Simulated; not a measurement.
System: GdCu5 (parent space group No. 191, strained and rattled), 12 atoms in the cell.

```xyz
12
Lattice="-0.1685 0.0005 8.0757 5.1001 -0.0195 -0.1044 -2.5670 4.3598 0.0525" Properties=species:S:1:pos:R:3 pbc="T T T"
Gd    3.8329    0.2680    6.4230
Cu    0.3446    2.5487    0.4187
Cu    1.4423    1.8199    6.4402
Cu    2.9415    2.4573    0.3312
Cu   -1.0863    3.1576    6.5056
Cu    1.5142    0.2606    0.4401
Gd    4.0944    0.2652    2.4235
Cu    0.1457    2.4808    4.4217
Cu    1.5950    1.7888    2.4650
Cu    2.6604    2.3824    4.3791
Cu   -1.0585    3.2083    2.4849
Cu    1.4131    0.2198    4.3710
```

Theory: PBE, plane waves, PAW datasets (generated soft set 1).

Cutoff 420 eV; k-mesh 1×3×3 Γ-centred; Fermi–Dirac smearing of 0.15 eV; starting moments Gd1 7, Gd7 7 μB; no spin–orbit coupling.

As given, the pressure is 3.43 GPa.

| atom | Fx (eV/Å) | Fy (eV/Å) | Fz (eV/Å) | moment (μB) |
| --- | --- | --- | --- | --- |
| Gd1 | 1.064 | 0.231 | -0.007 | 6.90 |
| Cu2 | 0.229 | -0.356 | 0.279 | 0.01 |
| Cu3 | -0.450 | -0.543 | 0.080 | 0.01 |
| Cu4 | -0.683 | -0.364 | 0.210 | 0.01 |
| Cu5 | -0.572 | 0.152 | -0.313 | 0.01 |
| Cu6 | 0.276 | 0.752 | -0.258 | 0.01 |
| Gd7 | -0.203 | 0.249 | -0.237 | 6.91 |
| Cu8 | 0.174 | -0.315 | 0.271 | 0.02 |
| Cu9 | -0.566 | -0.431 | -1.105 | 0.00 |
| Cu10 | 0.724 | 0.442 | 0.772 | 0.01 |
| Cu11 | 0.043 | -0.254 | -0.356 | 0.00 |
| Cu12 | -0.035 | 0.437 | 0.663 | 0.02 |
Site moments are counted near each atom and needn't add up to the net moment.

(1) The cell is scaled to 98 % of its volume at fixed fractional coordinates. What happens?

## Answers

(1) The pressure increases by 2.483 GPa to 5.918 GPa, a clamped-ion bulk modulus of about 123 GPa at this volume, and the free energy changes by +8.7 meV/atom.

| atom | Fx (eV/Å) | Fy (eV/Å) | Fz (eV/Å) | moment (μB) |
| --- | --- | --- | --- | --- |
| Gd1 | 1.136 | 0.247 | -0.007 | 6.90 |
| Cu2 | 0.255 | -0.377 | 0.305 | 0.01 |
| Cu3 | -0.480 | -0.584 | 0.084 | 0.01 |
| Cu4 | -0.731 | -0.404 | 0.228 | 0.01 |
| Cu5 | -0.608 | 0.166 | -0.341 | 0.01 |
| Cu6 | 0.281 | 0.817 | -0.279 | 0.01 |
| Gd7 | -0.216 | 0.268 | -0.253 | 6.91 |
| Cu8 | 0.185 | -0.345 | 0.291 | 0.02 |
| Cu9 | -0.603 | -0.454 | -1.190 | 0.01 |
| Cu10 | 0.783 | 0.472 | 0.830 | 0.02 |
| Cu11 | 0.051 | -0.276 | -0.386 | 0.01 |
| Cu12 | -0.053 | 0.471 | 0.717 | 0.02 |
Site moments are counted near each atom and needn't add up to the net moment.

The stress includes the program's correction for the finite plane-wave basis.

The k-mesh is coarse, so these values belong to this mesh and can lie far from the converged ones. With an open f shell the self-consistent state may not be the lowest one.
